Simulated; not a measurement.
# BaO (rocksalt): zero-pressure volume and bulk modulus with PBE + D4

Aim: take the cell of BaO (rocksalt) to zero pressure with PBE + D4, then fit an equation of state.

Program: an electronic-structure code. Level of theory: DFT PBE + D4, scalar-relativistic, plane waves, PAW. These are calculated values, not measurements.

**Experimental background.**

A printed reference work, textbook reports, for a bulk crystal of BaO: lattice constant a 5.539 Å.

The runs below are set against these values where they give the same quantity.

### 1 The starting structure

The structure is cubic, space group Fm-3m (No. 225). The conventional cell has a = 5.500 Å, b = 5.500 Å, c = 5.500 Å, α = 90.00°, β = 90.00°, γ = 90.00°. Around Ba (site symmetry m-3m) lie 6 O at 2.75 Å. O (site symmetry m-3m) has 6 Ba at 2.75 Å in its first shell of neighbours.

Structure file:

```cif
data_structure
_symmetry_space_group_name_H-M 'P 1'
_symmetry_Int_Tables_number 1
_cell_length_a 3.8891
_cell_length_b 3.8891
_cell_length_c 3.8891
_cell_angle_alpha 60.000
_cell_angle_beta 60.000
_cell_angle_gamma 60.000
_cell_volume 41.59
loop_
_atom_site_label
_atom_site_type_symbol
_atom_site_fract_x
_atom_site_fract_y
_atom_site_fract_z
_atom_site_occupancy
Ba1 Ba 0.50000 0.50000 0.50000 1
O1 O 0.00000 0.00000 0.00000 1
```

An earlier run on this cell at PBE gave 3.02 GPa at 20.797 Å³/atom (8×8×8 mesh), gap on the mesh 1.97 eV. The cell is compressed at this level.

### 2 At the given cell

The input, input.yaml:

```yaml
crystal:
  lattice:
    - [0.0, 2.7500011019, 2.7500011019]
    - [2.7500011019, 0.0, 2.7500011019]
    - [2.7500011019, 2.7500011019, 0.0]
  atoms:
    - { symbol: Ba, position: [0.5, 0.5, 0.5] }
    - { symbol: O, position: [0.0, 0.0, 0.0] }
basis:
  ecutwfc: 420
  ecutrho_ratio: 4
kpoints:
  mp_grid: { grid: [8, 8, 8] }
hamiltonian:
  xc: pbe
  dispersion: d4
scf:
  occupations: { method: gaussian, width: 0.05 }
output:
  forces: true
  stress: true
  eigenvalues: true
```

Command:

```sh
dft run input.yaml --threads 4 --pin off --max-ram 8192MiB --backend cpu --events-out ev --progress --plain --runs-dir out
```

Standard output (excerpt; [...] marks lines left out):

```text
Warning: RAYON_NUM_THREADS=4 ignored (pool sized by the plan → 4); use --threads N
[...]
Pseudopotentials: kind: paw
Pseudopotential: Ba, paw, valence charge 10, recommended cutoff 420 eV (normal), Ba.paw
Pseudopotential: O, paw, valence charge 6, recommended cutoff 420 eV (normal), O.paw
Functional definition: PBE
[...]
Crystal: 2 atoms, lattice volume = 41.594 Å³
Basis set: ecut = 420 eV, 869 PW (Γ), exchange–correlation on 54×54×54 points (8 copies of the dense FFT grid, shifted against one another)
Bands: 12, of which v1, the nominal top of the filled ones, is band 8 counted from 1 (7 counted from 0)
Symmetry: 48 space group operations
Space group: Fm-3m (ITA 225), of the structure as read, at distance tolerance 3.5e-5 Å
k-points: 29 of 512
[...]
SCF iter   1: F=—  HF=-6519.926825 eV  |F-HF|=—  |Δ(HF+E_count)|=         —  Δρ=5.95e-4  dr2=5.95e-5  ethr=1.77e-3  ⟨swp⟩=8.1  Hψ=2798  notcnv=0
[...]
SCF iter   7: F=-6519.927186 eV  HF=-6519.927186 eV  |F-HF|=3.95e-8  |Δ(HF+E_count)|=   5.34e-7  Δρ=9.44e-6  dr2=4.44e-8  ethr=6.25e-10  ⟨swp⟩=3.4  Hψ=1401  notcnv=0
[...]
SCF converged after 7 iterations
Free energy (F): -6519.927186 eV
[...]
E sigma→0 (E₀):  -6519.927186 eV
Fermi energy:    9.867184 eV
[...]
--- Forces (eV/Å), atoms counted from 1 ---
  atom   1  Ba     0.00000000    -0.00000000     0.00000000
  atom   2  O     -0.00000000     0.00000000    -0.00000000
[...]
--- Stress (GPa, compression-positive) ---
        1.403583      -0.000000      -0.000000
       -0.000000       1.403583      -0.000000
        0.000000       0.000000       1.403583
  P = ⅓ Tr σ = 1.4036 GPa (14.036 kbar)
--- Band table (eV; the first three rows and the last of 29) ---
  k-point 0: bands = ["-16.9345", "-6.2006", "-1.4102", "-1.4102", "-1.4102", "8.3678", "8.3678", "8.3678", "12.5708", "13.6143", "13.6143", "13.6143"]
[...]
```

Run time: 0.64 s. Hardware: 4 threads of Arm Neoverse V1, shared host; peak memory 0.3 GiB.

This gives: volume 20.797 Å³/atom, pressure 1.40 GPa, gap on the mesh 1.97 eV.

### 3 Stepping to 20.992 Å³/atom

input.yaml: that of step 2 with these lines changed.

```diff
@@ -2,5 +2,5 @@
   lattice:
-    - [0.0, 2.7500011019, 2.7500011019]
-    - [2.7500011019, 0.0, 2.7500011019]
-    - [2.7500011019, 2.7500011019, 0.0]
+    - [0.0, 2.758551944, 2.758551944]
+    - [2.758551944, 0.0, 2.758551944]
+    - [2.758551944, 2.758551944, 0.0]
   atoms:
```

Command:

```sh
dft run input.yaml --threads 4 --pin off --max-ram 8192MiB --backend cpu --events-out ev --progress --plain --runs-dir out
```

Standard output (excerpt; [...] marks lines left out):

```text
Warning: RAYON_NUM_THREADS=4 ignored (pool sized by the plan → 4); use --threads N
[...]
[... 4 set-up lines as earlier in the session ...]
[...]
Crystal: 2 atoms, lattice volume = 41.983 Å³
Basis set: ecut = 420 eV, 869 PW (Γ), exchange–correlation on 54×54×54 points (8 copies of the dense FFT grid, shifted against one another)
Bands: 12, of which v1, the nominal top of the filled ones, is band 8 counted from 1 (7 counted from 0)
[... 2 set-up lines as earlier in the session ...]
k-points: 29 of 512
[...]
SCF iter   1: F=—  HF=-6519.929439 eV  |F-HF|=—  |Δ(HF+E_count)|=         —  Δρ=5.84e-4  dr2=5.26e-5  ethr=1.77e-3  ⟨swp⟩=8.1  Hψ=2778  notcnv=0
[...]
SCF iter   7: F=-6519.929672 eV  HF=-6519.929672 eV  |F-HF|=6.91e-8  |Δ(HF+E_count)|=   9.17e-8  Δρ=1.24e-5  dr2=7.91e-8  ethr=6.25e-10  ⟨swp⟩=3.4  Hψ=1377  notcnv=0
[...]
SCF converged after 7 iterations
Free energy (F): -6519.929672 eV
[...]
E sigma→0 (E₀):  -6519.929672 eV
Fermi energy:    9.752797 eV
[...]
--- Forces (eV/Å), atoms counted from 1 ---
  atom   1  Ba     0.00000000    -0.00000000     0.00000000
  atom   2  O     -0.00000000     0.00000000     0.00000000
[...]
--- Stress (GPa, compression-positive) ---
        0.684494       0.000000      -0.000000
        0.000000       0.684494       0.000000
       -0.000000       0.000000       0.684494
  P = ⅓ Tr σ = 0.6845 GPa (6.845 kbar)
--- Band table (eV; the first three rows and the last of 29) ---
  k-point 0: bands = ["-17.0630", "-6.3025", "-1.5579", "-1.5579", "-1.5579", "8.2652", "8.2652", "8.2652", "12.3998", "13.4901", "13.4901", "13.4901"]
[...]
```

It took 0.76 s on 4 threads of Arm Neoverse V1, shared host; peak memory 0.3 GiB.

This gives: volume 20.992 Å³/atom, pressure 0.68 GPa, mesh gap 2.00 eV.

### 4 Stepping to 21.186 Å³/atom

input.yaml: that of step 3 with these lines changed.

```diff
@@ -2,5 +2,5 @@
   lattice:
-    - [0.0, 2.758551944, 2.758551944]
-    - [2.758551944, 0.0, 2.758551944]
-    - [2.758551944, 2.758551944, 0.0]
+    - [0.0, 2.7670647416, 2.7670647416]
+    - [2.7670647416, 0.0, 2.7670647416]
+    - [2.7670647416, 2.7670647416, 0.0]
   atoms:
```

Command:

```sh
dft run input.yaml --threads 4 --pin off --max-ram 8192MiB --backend cpu --events-out ev --progress --plain --runs-dir out
```

Standard output (excerpt; [...] marks lines left out):

```text
Warning: RAYON_NUM_THREADS=4 ignored (pool sized by the plan → 4); use --threads N
[...]
[... 4 set-up lines as earlier in the session ...]
[...]
Crystal: 2 atoms, lattice volume = 42.373 Å³
Basis set: ecut = 420 eV, 869 PW (Γ), exchange–correlation on 54×54×54 points (8 copies of the dense FFT grid, shifted against one another)
Bands: 12, of which v1, the nominal top of the filled ones, is band 8 counted from 1 (7 counted from 0)
[... 2 set-up lines as earlier in the session ...]
k-points: 29 of 512
[...]
SCF iter   1: F=—  HF=-6519.930219 eV  |F-HF|=—  |Δ(HF+E_count)|=         —  Δρ=5.50e-4  dr2=4.02e-5  ethr=1.77e-3  ⟨swp⟩=8.0  Hψ=2759  notcnv=0
[...]
SCF iter   7: F=-6519.930538 eV  HF=-6519.930538 eV  |F-HF|=8.14e-8  |Δ(HF+E_count)|=   9.29e-8  Δρ=1.34e-5  dr2=9.29e-8  ethr=6.25e-10  ⟨swp⟩=3.5  Hψ=1424  notcnv=0
[...]
SCF converged after 7 iterations
Free energy (F): -6519.930538 eV
[...]
E sigma→0 (E₀):  -6519.930538 eV
Fermi energy:    9.640070 eV
[...]
--- Forces (eV/Å), atoms counted from 1 ---
  atom   1  Ba     0.00000000    -0.00000000     0.00000000
  atom   2  O     -0.00000000     0.00000000    -0.00000000
[...]
--- Stress (GPa, compression-positive) ---
        0.000832       0.000000      -0.000000
       -0.000000       0.000832       0.000000
       -0.000000       0.000000       0.000832
  P = ⅓ Tr σ = 0.0008 GPa (0.008 kbar)
--- Band table (eV; the first three rows and the last of 29) ---
  k-point 0: bands = ["-17.1901", "-6.4023", "-1.7035", "-1.7035", "-1.7035", "8.1644", "8.1644", "8.1644", "12.2319", "13.3676", "13.3676", "13.3676"]
[...]
```

It took 0.67 s on 4 threads of Arm Neoverse V1, shared host; peak memory 0.3 GiB.

This gives: volume 21.186 Å³/atom, pressure 0.00 GPa, gap on the mesh 2.03 eV.

### 5 Volume × 0.98 of the new zero

input.yaml: that of step 4 with these lines changed.

```diff
@@ -2,5 +2,5 @@
   lattice:
-    - [0.0, 2.7670647416, 2.7670647416]
-    - [2.7670647416, 0.0, 2.7670647416]
-    - [2.7670647416, 2.7670647416, 0.0]
+    - [0.0, 2.7484932777, 2.7484932777]
+    - [2.7484932777, 0.0, 2.7484932777]
+    - [2.7484932777, 2.7484932777, 0.0]
   atoms:
```

Command:

```sh
dft run input.yaml --threads 4 --pin off --max-ram 8192MiB --backend cpu --events-out ev --progress --plain --runs-dir out
```

Standard output (excerpt; [...] marks lines left out):

```text
Warning: RAYON_NUM_THREADS=4 ignored (pool sized by the plan → 4); use --threads N
[...]
[... 4 set-up lines as earlier in the session ...]
[...]
Crystal: 2 atoms, lattice volume = 41.525 Å³
Basis set: ecut = 420 eV, 869 PW (Γ), exchange–correlation on 54×54×54 points (8 copies of the dense FFT grid, shifted against one another)
Bands: 12, of which v1, the nominal top of the filled ones, is band 8 counted from 1 (7 counted from 0)
[... 2 set-up lines as earlier in the session ...]
k-points: 29 of 512
[...]
SCF iter   1: F=—  HF=-6519.926260 eV  |F-HF|=—  |Δ(HF+E_count)|=         —  Δρ=5.69e-4  dr2=4.72e-5  ethr=1.77e-3  ⟨swp⟩=8.1  Hψ=2795  notcnv=0
[...]
SCF iter   7: F=-6519.926611 eV  HF=-6519.926611 eV  |F-HF|=3.41e-8  |Δ(HF+E_count)|=   6.81e-8  Δρ=8.66e-6  dr2=3.87e-8  ethr=6.25e-10  ⟨swp⟩=3.2  Hψ=1347  notcnv=0
[...]
SCF converged after 7 iterations
Free energy (F): -6519.926611 eV
[...]
E sigma→0 (E₀):  -6519.926611 eV
Fermi energy:    9.887524 eV
[...]
--- Forces (eV/Å), atoms counted from 1 ---
  atom   1  Ba     0.00000000    -0.00000000     0.00000000
  atom   2  O     -0.00000000     0.00000000    -0.00000000
[...]
--- Stress (GPa, compression-positive) ---
        1.534004       0.000000       0.000000
        0.000000       1.534004       0.000000
        0.000000      -0.000000       1.534004
  P = ⅓ Tr σ = 1.5340 GPa (15.340 kbar)
--- Band table (eV; the first three rows and the last of 29) ---
  k-point 0: bands = ["-16.9117", "-6.1824", "-1.3840", "-1.3840", "-1.3840", "8.3861", "8.3861", "8.3861", "12.6012", "13.6363", "13.6363", "13.6363"]
[...]
```

Wall time 0.65 s (4 threads of Arm Neoverse V1, shared host); peak memory 0.3 GiB.

Result: volume 20.763 Å³/atom, pressure 1.53 GPa, gap on the mesh 1.96 eV.

### 6 Volume × 1.02 of the new zero

input.yaml: that of step 5 with these lines changed.

```diff
@@ -2,5 +2,5 @@
   lattice:
-    - [0.0, 2.7484932777, 2.7484932777]
-    - [2.7484932777, 0.0, 2.7484932777]
-    - [2.7484932777, 2.7484932777, 0.0]
+    - [0.0, 2.7853902077, 2.7853902077]
+    - [2.7853902077, 0.0, 2.7853902077]
+    - [2.7853902077, 2.7853902077, 0.0]
   atoms:
```

Command:

```sh
dft run input.yaml --threads 4 --pin off --max-ram 8192MiB --backend cpu --events-out ev --progress --plain --runs-dir out
```

Standard output (excerpt; [...] marks lines left out):

```text
Warning: RAYON_NUM_THREADS=4 ignored (pool sized by the plan → 4); use --threads N
[...]
[... 4 set-up lines as earlier in the session ...]
[...]
Crystal: 2 atoms, lattice volume = 43.220 Å³
Basis set: ecut = 420 eV, 869 PW (Γ), exchange–correlation on 54×54×54 points (8 copies of the dense FFT grid, shifted against one another)
Bands: 12, of which v1, the nominal top of the filled ones, is band 8 counted from 1 (7 counted from 0)
[... 2 set-up lines as earlier in the session ...]
k-points: 29 of 512
[...]
SCF iter   1: F=—  HF=-6519.926557 eV  |F-HF|=—  |Δ(HF+E_count)|=         —  Δρ=8.54e-4  dr2=2.12e-4  ethr=1.77e-3  ⟨swp⟩=8.0  Hψ=2766  notcnv=0
[...]
SCF iter   9: F=-6519.926938 eV  HF=-6519.926938 eV  |F-HF|=2.06e-8  |Δ(HF+E_count)|=   6.14e-8  Δρ=6.97e-6  dr2=2.44e-8  ethr=6.25e-10  ⟨swp⟩=3.3  Hψ=1445  notcnv=0
[...]
SCF converged after 9 iterations
Free energy (F): -6519.926938 eV
[...]
E sigma→0 (E₀):  -6519.926938 eV
Fermi energy:    9.403030 eV
[...]
--- Forces (eV/Å), atoms counted from 1 ---
  atom   1  Ba     0.00000000    -0.00000000    -0.00000000
  atom   2  O     -0.00000000    -0.00000000     0.00000000
[...]
--- Stress (GPa, compression-positive) ---
       -1.369095       0.000000      -0.000000
        0.000000      -1.369095      -0.000000
        0.000000       0.000000      -1.369095
  P = ⅓ Tr σ = -1.3691 GPa (-13.691 kbar)
--- Band table (eV; the first three rows and the last of 29) ---
  k-point 0: bands = ["-17.4611", "-6.6117", "-2.0120", "-2.0120", "-2.0120", "7.9522", "7.9522", "7.9522", "11.8785", "13.1082", "13.1082", "13.1082"]
[...]
```

Wall time 0.69 s (4 threads of Arm Neoverse V1, shared host); peak memory 0.3 GiB.

Result: volume 21.610 Å³/atom, pressure -1.37 GPa, mesh gap 2.10 eV.

### 7 Volume × 0.96 of the new zero

input.yaml: that of step 6 with these lines changed.

```diff
@@ -2,5 +2,5 @@
   lattice:
-    - [0.0, 2.7853902077, 2.7853902077]
-    - [2.7853902077, 0.0, 2.7853902077]
-    - [2.7853902077, 2.7853902077, 0.0]
+    - [0.0, 2.7296673905, 2.7296673905]
+    - [2.7296673905, 0.0, 2.7296673905]
+    - [2.7296673905, 2.7296673905, 0.0]
   atoms:
```

Command:

```sh
dft run input.yaml --threads 4 --pin off --max-ram 8192MiB --backend cpu --events-out ev --progress --plain --runs-dir out
```

Standard output (excerpt; [...] marks lines left out):

```text
Warning: RAYON_NUM_THREADS=4 ignored (pool sized by the plan → 4); use --threads N
[...]
[... 4 set-up lines as earlier in the session ...]
[...]
Crystal: 2 atoms, lattice volume = 40.678 Å³
Basis set: ecut = 420 eV, 821 PW (Γ), exchange–correlation on 54×54×54 points (8 copies of the dense FFT grid, shifted against one another)
Bands: 12, of which v1, the nominal top of the filled ones, is band 8 counted from 1 (7 counted from 0)
[... 1 set-up line as earlier in the session ...]
Space group: Fm-3m (ITA 225), of the structure as read, at distance tolerance 3.4e-5 Å
k-points: 29 of 512
[...]
SCF iter   1: F=—  HF=-6519.913677 eV  |F-HF|=—  |Δ(HF+E_count)|=         —  Δρ=6.18e-4  dr2=6.36e-5  ethr=1.77e-3  ⟨swp⟩=7.9  Hψ=2806  notcnv=0
[...]
SCF iter   7: F=-6519.914029 eV  HF=-6519.914029 eV  |F-HF|=1.71e-8  |Δ(HF+E_count)|=   6.47e-8  Δρ=6.15e-6  dr2=1.95e-8  ethr=6.25e-10  ⟨swp⟩=3.0  Hψ=1318  notcnv=0
[...]
SCF converged after 7 iterations
Free energy (F): -6519.914029 eV
[...]
E sigma→0 (E₀):  -6519.914029 eV
Fermi energy:    10.145485 eV
[...]
--- Forces (eV/Å), atoms counted from 1 ---
  atom   1  Ba     0.00000000    -0.00000000    -0.00000000
  atom   2  O     -0.00000000     0.00000000     0.00000000
[...]
--- Stress (GPa, compression-positive) ---
        3.249199       0.000000      -0.000000
       -0.000000       3.249199      -0.000000
        0.000000       0.000000       3.249199
  P = ⅓ Tr σ = 3.2492 GPa (32.492 kbar)
--- Band table (eV; the first three rows and the last of 29) ---
  k-point 0: bands = ["-16.6256", "-5.9516", "-1.0529", "-1.0529", "-1.0529", "8.6184", "8.6184", "8.6184", "12.9873", "13.9149", "13.9149", "13.9149"]
[...]
```

It took 0.69 s on 4 threads of Arm Neoverse V1, shared host; peak memory 0.3 GiB.

In short: volume 20.339 Å³/atom, pressure 3.25 GPa, mesh gap 1.89 eV.

### 8 Volume × 1.04 of the new zero

input.yaml: that of step 7 with these lines changed.

```diff
@@ -2,5 +2,5 @@
   lattice:
-    - [0.0, 2.7296673905, 2.7296673905]
-    - [2.7296673905, 0.0, 2.7296673905]
-    - [2.7296673905, 2.7296673905, 0.0]
+    - [0.0, 2.8034776639, 2.8034776639]
+    - [2.8034776639, 0.0, 2.8034776639]
+    - [2.8034776639, 2.8034776639, 0.0]
   atoms:
```

Command:

```sh
dft run input.yaml --threads 4 --pin off --max-ram 8192MiB --backend cpu --events-out ev --progress --plain --runs-dir out
```

Standard output:

```text
Warning: RAYON_NUM_THREADS=4 ignored (pool sized by the plan → 4); use --threads N
Engine: dft, aarch64-unknown-linux-gnu
[... 4 set-up lines as earlier in the session ...]
  parameter kappa = 0.804
  parameter beta = 0.06672455060314922
  exchange = pbe_x(kappa = kappa, mu = beta*pi^2/3)
  correlation = pbe_c(beta = beta)
Crystal: 2 atoms, lattice volume = 44.068 Å³
Basis set: ecut = 420 eV, 869 PW (Γ), exchange–correlation on 54×54×54 points (8 copies of the dense FFT grid, shifted against one another)
Bands: 12, of which v1, the nominal top of the filled ones, is band 8 counted from 1 (7 counted from 0)
[... 2 set-up lines as earlier in the session ...]
k-points: 29 of 512
Non-local potential: Ba, projectors of the file, l = 0: 3, l = 1: 2, l = 2: 2, l = 3: 2
Non-local potential: O, projectors of the file, l = 0: 2, l = 1: 2, l = 2: 1
PAW form: soft (Blöchl's): semilocal exchange-correlation on the pseudo side does not see the compensation charge
PAW one-centre angular grid: Ba, 194 points (default); XC on 64 Gauss nodes
PAW one-centre angular grid: O, 110 points (default); XC on 64 Gauss nodes
Initial density: superposition of atomic densities (neutral atoms: chi_scale 0, normalization atom), corrected by the library's trained network
Initial wavefunctions: pseudopotential atomic-orbital guess
Functional: x = pbe(κ = 0.804, μ = 0.2195149727645171), c = pbe(β = 0.06672455060314922)
SCF iter   1: F=—  HF=-6519.915826 eV  |F-HF|=—  |Δ(HF+E_count)|=         —  Δρ=5.36e-4  dr2=4.16e-5  ethr=1.77e-3  ⟨swp⟩=8.2  Hψ=2759  notcnv=0
preconditioner: auto → none  [insulator: Δε(μ)=2.137 eV  Ē_g=13.149 eV  σ=0.050 eV  W_gap=1.00  n_scr=14 (ndim 8)  ℏωp=20.9 eV  f_vac=0.000  D(μ)=0.00/eV (n_scr^D=0)  ε∞_Penn≈3.5]
SCF iter   2: F=—  HF=-6519.916201 eV  |F-HF|=—  |Δ(HF+E_count)|=   3.76e-4  Δρ=9.86e-4  dr2=5.16e-4  ethr=2.60e-7  ⟨swp⟩=2.7  Hψ=914  notcnv=0
SCF iter   3: F=—  HF=-6519.916184 eV  |F-HF|=—  |Δ(HF+E_count)|=   1.77e-5  Δρ=5.77e-4  dr2=1.87e-4  ethr=2.60e-7  ⟨swp⟩=2.0  Hψ=435  notcnv=0
SCF iter   4: F=—  HF=-6519.916209 eV  |F-HF|=—  |Δ(HF+E_count)|=   2.57e-5  Δρ=1.20e-4  dr2=2.35e-6  ethr=2.60e-7  ⟨swp⟩=2.0  Hψ=551  notcnv=0
SCF iter   5: F=—  HF=-6519.916229 eV  |F-HF|=—  |Δ(HF+E_count)|=   2.00e-5  Δρ=2.12e-4  dr2=2.41e-5  ethr=1.47e-8  ⟨swp⟩=2.0  Hψ=558  notcnv=0
SCF iter   6: F=—  HF=-6519.916226 eV  |F-HF|=—  |Δ(HF+E_count)|=   3.96e-6  Δρ=9.21e-5  dr2=4.57e-6  ethr=1.47e-8  ⟨swp⟩=2.0  Hψ=507  notcnv=0
SCF iter   7: F=—  HF=-6519.916225 eV  |F-HF|=—  |Δ(HF+E_count)|=   8.66e-7  Δρ=2.15e-5  dr2=2.46e-7  ethr=1.47e-8  ⟨swp⟩=2.0  Hψ=432  notcnv=0
SCF iter   8: F=-6519.916225 eV  HF=-6519.916225 eV  |F-HF|=4.54e-9  |Δ(HF+E_count)|=   4.67e-8  Δρ=3.16e-6  dr2=5.24e-9  ethr=6.25e-10  ⟨swp⟩=3.2  Hψ=1353  notcnv=0
SCF 1 converged in 8 iterations: F = -6519.916225 eV  dr2 = 5.24e-9
SCF converged after 8 iterations
Free energy (F): -6519.916225 eV
Harris-Foulkes:  -6519.916225 eV  (|F-HF|=4.54e-9)
Internal energy: -6519.916225 eV  (E = F + TS)
E sigma→0 (E₀):  -6519.916225 eV
Fermi energy:    9.175831 eV
--- Per-component energies (eV) ---
  E_band       = -21.924919
  E_kinetic    = 343.830966
  E_local      = -577.631109  (includes V_loc(G=0)·N_el)
  E_nonlocal   = 104.889517
  E_hartree    = 204.862332
  E_xc         = -243.617040
  E_vxc        = -232.024644  (∫ρ·V_xc dr)
  E_paw        = -5383.281087  (= ΣΔE_a)
  E_vpaw       = -70.715064  (= ΣTr[D̂ρ^β])
  E_aug_tail   = 0.002378  (compensation charges beyond the density's cutoff)
  E_ewald      = -968.599200
  E_disp       = -0.372981  (pairwise vdW)
  E_smearing   = -0.000000  (= −TS)
  E_closure    = 0.000000  (closes the sum)
  Σ components = -6519.916225   (vs F -6519.916225, Δ=0.00e0)
--- Forces (eV/Å), atoms counted from 1 ---
  atom   1  Ba     0.00000000    -0.00000000     0.00000000
  atom   2  O     -0.00000000     0.00000000     0.00000000
  max |Σ_I F_I| component: 6.44e-30 eV/Å
--- Stress (GPa, compression-positive) ---
       -2.594376      -0.000000       0.000000
        0.000000      -2.594376       0.000000
        0.000000       0.000000      -2.594376
  P = ⅓ Tr σ = -2.5944 GPa (-25.944 kbar)
--- Band table (eV; the first three rows and the last of 29) ---
  k-point 0: bands = ["-17.7248", "-6.8118", "-2.3101", "-2.3101", "-2.3101", "7.7487", "7.7487", "7.7487", "11.5399", "12.8576", "12.8576", "12.8576"]
  k-point 1: bands = ["-17.6937", "-6.9045", "-2.3467", "-2.3270", "-2.3270", "7.4462", "7.5824", "7.5824", "12.1562", "12.6599", "13.1094", "13.1094"]
  k-point 2: bands = ["-17.6170", "-7.1289", "-2.4297", "-2.3670", "-2.3670", "6.8827", "7.2228", "7.2228", "12.5001", "13.6805", "13.7998", "13.7998"]
  k-point 28: bands = ["-17.4413", "-7.1275", "-3.2615", "-3.2615", "-2.3863", "6.8903", "7.9106", "7.9106", "12.6417", "12.6417", "14.8298", "17.2564"]
```

Wall time 0.77 s (4 threads of Arm Neoverse V1, shared host); peak memory 0.31 GiB.

This gives: volume 22.034 Å³/atom, pressure -2.59 GPa, mesh gap 2.15 eV.

### 9 Energy and pressure against volume

Energies have the smearing extrapolated to zero and count from the lowest point.

```tsv
volume (Å³/atom)	energy (meV/atom)	pressure (GPa)
20.339	8.25	3.25
20.763	1.96	1.53
21.186	0.00	0.00
21.610	1.80	-1.37
22.034	7.16	-2.59
```

volume (Å³/atom), energy (meV/atom) and a bar:
```
    20.34        8.3 ##############################
    20.76        2.0 #######
    21.19        0.0 
    21.61        1.8 #######
    22.03        7.2 ##########################
```

### 10 What came out

```
         quantity           value
               V0  21.188 Å³/atom
               B0          73 GPa
  gap on the mesh         2.03 eV
dispersion energy   -194 meV/atom
      time in all           4.9 s
```

In words: PBE + D4 puts the minimum at 21.19 Å³/atom, +1.9 % from the cell given, which stood at 3.0 GPa under PBE, with a bulk modulus of 73 GPa. A measured lattice constant a of BaO is 5.539 Å (a printed reference work, textbook); the calculated 5.534 Å misses it by -0.1 %. The calculation is for 0 K without zero-point motion.
